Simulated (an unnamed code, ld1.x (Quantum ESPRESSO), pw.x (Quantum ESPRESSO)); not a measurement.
lanthanum: does the PAW potential hold in the solid?

La (Z = 57), PAW, made with ld1.x (Quantum ESPRESSO) 7.5 (LDA (PW92), scalar-relativistic). Core [Kr] 4d10, reference 4f0 5s2 5p6 5d1 6s2 6p0. Waves: 5s (bound): rcut 2.65, rcutus 3.05 bohr; 6s (bound): rcut 2.65, rcutus 3.05 bohr; 5p (bound): rcut 2.90, rcutus 3.15 bohr; 6p (bound, empty): rcut 2.90, rcutus 3.15 bohr; 5d (bound): rcut 3.10, rcutus 3.40 bohr; 5d channel at 1.5 Ry: rcut 3.10, rcutus 3.40 bohr; 4f (bound, empty): rcut 1.30, rcutus 1.45 bohr; 4f channel at 1.1 Ry: rcut 1.30, rcutus 1.45 bohr. Local part: all-electron potential smoothed inside 1.25 bohr (lloc = -1). Core correction: a·sin(br)/r model core, default radius (core density twice the valence density). Augmentation charge: BESSEL, radius 1.15 bohr.

Atomic tests: configuration tests: 2 of 9 tests not solved or not reliable; lowest eigenvalue of the overlap operator: -0.68 (p channel); it is negative, so in a basis up to 400 Ry S is not positive definite.

Crystal test: bcc La in pw.x 7.5, no spin, 11³ k-points, Fermi–Dirac smearing 0.01 Ry, cutoffs 40/620 Ry. The lattice is a test structure that the element need not adopt, and mesh and smearing are coarse.

pw.x input:

```
&control
  calculation='scf', prefix='x', pseudo_dir='./', outdir='./tmp', tstress=.true., disk_io='none'
/
&system
  ibrav=0, nat=1, ntyp=1, ecutwfc=40, ecutrho=620, nbnd=13,
  occupations='smearing', smearing='fd', degauss=0.01
/
&electrons
  conv_thr=1e-09, mixing_beta=0.4, electron_maxstep=70
/
ATOMIC_SPECIES
La 1.0 La.UPF
CELL_PARAMETERS angstrom
  -2.02779931 2.02779931 2.02779931
  2.02779931 -2.02779931 2.02779931
  2.02779931 2.02779931 -2.02779931
ATOMIC_POSITIONS crystal
La 0.0000 0.0000 0.0000
K_POINTS automatic
11 11 11 0 0 0
```

```bash
pw.x < La.scf.in > La.scf.out
```

Question: How does the run end?

Answer: Failed (cdiaghg: S matrix not positive definite). The atomic test gives a lowest overlap eigenvalue of -0.68 in the p channel. The ghost test of this file was not conclusive. Its overlap operator is not positive definite. Atomic configuration tests: 2 of 9 tests not solved or not reliable. The log shows:

```
Message from routine setup:
     using ibrav=0 with symmetry is DISCOURAGED, use correct ibrav instead
     lattice parameter (alat)  =       6.6372  a.u.
     unit-cell volume          =     225.0772 (a.u.)^3
     number of electrons       =        11.00
     number of Kohn-Sham states=           13
     kinetic-energy cutoff     =      40.0000  Ry
     charge density cutoff     =     620.0000  Ry
     scf convergence threshold =      1.0E-09
     Exchange-correlation= SLA  PW   NOGX NOGC
     number of k points=    56  Fermi-Dirac smearing, width (Ry)=  0.0100
     iteration #  1     ecut=    40.00 Ry     beta= 0.40
     Error in routine cdiaghg (35):
     S matrix not positive definite
```
